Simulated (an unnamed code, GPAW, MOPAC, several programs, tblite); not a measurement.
## Many methods on one cell: HgClI (Janus 2H monolayer)

A free-standing Janus 2H monolayer of HgClI, relaxed with r2SCAN in the unnamed code, was computed with several methods. In-plane lattice: a = 4.001 Å, b = 4.001 Å, γ = 120.0°; thickness between the outer nuclei 3.52 Å. Hg has 3 Cl at 2.79 Å and 3 I at 3.03 Å; Cl has 3 Hg at 2.79 Å; I has 3 Hg at 3.03 Å. Simulation only: spin-unpolarised, and no claim that this is the phase found in nature.

```
CELL_PARAMETERS angstrom
4.00113 0.00000 0.00000
-2.00057 3.46508 0.00000
0.00000 0.00000 30.28301
ATOMIC_POSITIONS crystal
Hg 0.33333 0.66667 0.30168
Cl 0.66667 0.33333 0.35313
I 0.66667 0.33333 0.23678
```
The sheet repeats along a and b alone.

Gaps and times are for a single point on this cell. Times are rough, from shared hosts (Arm Neoverse V1), and each method has its own mesh and cell size. PM6 (MOPAC), PM7 (MOPAC), GFN1-xTB (tblite), GFN2-xTB (tblite) treat a cluster of cells at its zone centre, which samples few k points: where these miss a band edge, the gap comes out too large for that reason alone. Gaps from k meshes are read at a limited set of points (mesh, symmetry points, PBE's band edges), so each method's own least gap may be somewhat smaller. xTB and the PM methods were fitted mostly to molecules, and can miss a solid's gap by electronvolts. Minimal bases can be far off for gaps. GLLB-SC's gap includes the derivative discontinuity. d marks a direct gap, i an indirect one (no mark: not told apart).

| method | kind | gap (eV) | atoms computed | processor time |
| --- | --- | --- | --- | --- |
| PM6 (MOPAC) | semi-empirical | 6.54 | 27 | – |
| GFN1-xTB (tblite) | tight binding | 3.09 | 27 | – |
| GFN2-xTB (tblite) | tight binding | 2.47 | 27 | – |
| PM7 (MOPAC) | semi-empirical | 6.77 | 27 | – |
| light PBE (260 eV and a coarse mesh) | light plane-wave | 0.93 d | 3 | 6 s |
| PBE/single zeta (GPAW) | small basis | 1.11 d | 3 | – |
| PBE | semilocal | 0.94 d | 3 | 32 s |
| r2SCAN | semilocal | 1.22 d | 3 | 76 s |
| GLLB-SC (GPAW) | model potential | 1.74 | 3 | – |

Against r2SCAN (1.22 eV) and with closed or daggered gaps left aside, the nearest gap at the points sampled is that of PBE/single zeta (GPAW) (-0.11 eV) and the farthest that of PM7 (MOPAC) (+5.55 eV). r2SCAN is only a yardstick of convenience: semilocal gaps usually lie below measured ones, which GLLB-SC and hybrids aim to mend.

Spin-orbit coupling is left out; in compounds of Pb, Bi, Tl or Hg it can lower a gap by up to about 1 eV, split its edges or invert the bands.
